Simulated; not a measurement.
# ThTe: single point, PBE (computed with an electronic-structure code, plane waves, PAW)

```yaml
crystal:
  lattice:
    - [3.82700, 0.00000, 0.00000]
    - [0.00000, 3.82700, 0.00000]
    - [0.00000, 0.00000, 3.82700]
  atoms:
    - { symbol: Th, position: [0.00000, 0.00000, 0.00000] }
    - { symbol: Te, position: [0.50000, 0.50000, 0.50000] }
```

Command:

```bash
dft run input.yaml --threads 4 --pin off --max-ram 6144MiB --backend cpu --events-out ev --progress --plain --runs-dir out
```

input.yaml:

```yaml
crystal:
  lattice:
    - [3.8270006763, 0.0, 0.0]
    - [0.0, 3.8270006763, 0.0]
    - [0.0, 0.0, 3.8270006763]
  atoms:
    - { symbol: Th, position: [0.0, 0.0, 0.0] }
    - { symbol: Te, position: [0.5, 0.5, 0.5] }
basis:
  ecutwfc: 420
  ecutrho_ratio: 4
kpoints:
  mp_grid: { grid: [6, 6, 6] }
hamiltonian:
  xc: pbe
scf:
  occupations: { method: gaussian, width: 0.05 }
output:
  forces: true
  stress: true
  eigenvalues: true
```

Output (shortened):

```
Engine: dft, aarch64-unknown-linux-gnu
Crystal: 2 atoms, lattice volume = 56.050 Å³
Basis set: ecut = 420 eV, 1045 PW (Γ), exchange–correlation on 54×54×54 points (8 copies of the dense FFT grid, shifted against one another)
Bands: 18, of which v1, the nominal top of the filled ones, is band 14 counted from 1 (13 counted from 0)
Symmetry: 48 space group operations
Space group: Pm-3m (ITA 221), of the structure as read, at distance tolerance 3.8e-5 Å
k-points: 20 of 216
Initial wavefunctions: pseudopotential atomic-orbital guess
Functional: x = pbe(κ = 0.804, μ = 0.2195149727645171), c = pbe(β = 0.06672455060314922)
SCF iter   1: F=—  HF=-20215.860921 eV  |F-HF|=—  |Δ(HF+E_count)|=         —  Δρ=6.17e-3  dr2=1.90e-2  ethr=1.77e-3  ⟨swp⟩=5.5  Hψ=1633  notcnv=0
[…]
SCF iter   2: F=—  HF=-20215.857422 eV  |F-HF|=—  |Δ(HF+E_count)|=   3.50e-3  Δρ=3.40e-3  dr2=5.74e-3  ethr=6.80e-5  ⟨swp⟩=2.5  Hψ=784  notcnv=0  defer=4
SCF iter   3: F=—  HF=-20215.856536 eV  |F-HF|=—  |Δ(HF+E_count)|=   8.86e-4  Δρ=5.11e-4  dr2=1.36e-4  ethr=2.05e-5  ⟨swp⟩=2.2  Hψ=601  notcnv=0  defer=4
SCF iter   4: F=—  HF=-20215.856518 eV  |F-HF|=—  |Δ(HF+E_count)|=   1.83e-5  Δρ=1.55e-4  dr2=1.31e-5  ethr=4.86e-7  ⟨swp⟩=2.0  Hψ=609  notcnv=0  defer=4
SCF iter   5: F=—  HF=-20215.856544 eV  |F-HF|=—  |Δ(HF+E_count)|=   2.65e-5  Δρ=3.70e-5  dr2=3.88e-7  ethr=4.67e-8  ⟨swp⟩=2.2  Hψ=506  notcnv=0  defer=4
SCF iter   6: F=-20215.856544 eV  HF=-20215.856544 eV  |F-HF|=2.94e-8  |Δ(HF+E_count)|=   8.17e-8  Δρ=7.41e-6  dr2=1.98e-8  ethr=3.57e-10  ⟨swp⟩=7.5  Hψ=1909  notcnv=0
SCF 1 converged in 6 iterations: F = -20215.856544 eV  dr2 = 1.98e-8
  greatest PAW one-centre occupation: 0.998 electrons in one spin orbital (limit 2), on the Te atom at site 1 (counted from 0), in its partial waves of l = 2
SCF converged after 6 iterations
Free energy (F): -20215.856544 eV
Harris-Foulkes:  -20215.856544 eV  (|F-HF|=2.94e-8)
Internal energy: -20215.856544 eV  (E = F + TS)
E sigma→0 (E₀):  -20215.856544 eV
Fermi energy:    15.685714 eV
--- Forces (eV/Å), atoms counted from 1 ---
  atom   1  Th    -0.00000000    -0.00000000    -0.00000000
  atom   2  Te     0.00000000     0.00000000     0.00000000
--- Stress (GPa, compression-positive) ---
        1.428514       0.000000       0.000000
        0.000000       1.428514       0.000000
        0.000000       0.000000       1.428514
  P = ⅓ Tr σ = 1.4285 GPa (14.285 kbar)
```

In short: gap on the mesh zero (metallic on this mesh); pressure 1.4 GPa.

Time: 0.57 s on 4 threads of Arm Neoverse V1, on a shared host, peak memory 0.35 GiB.

Caveats: spin–orbit coupling is left out; the cell was built from a structure type's sites at the measured volume.
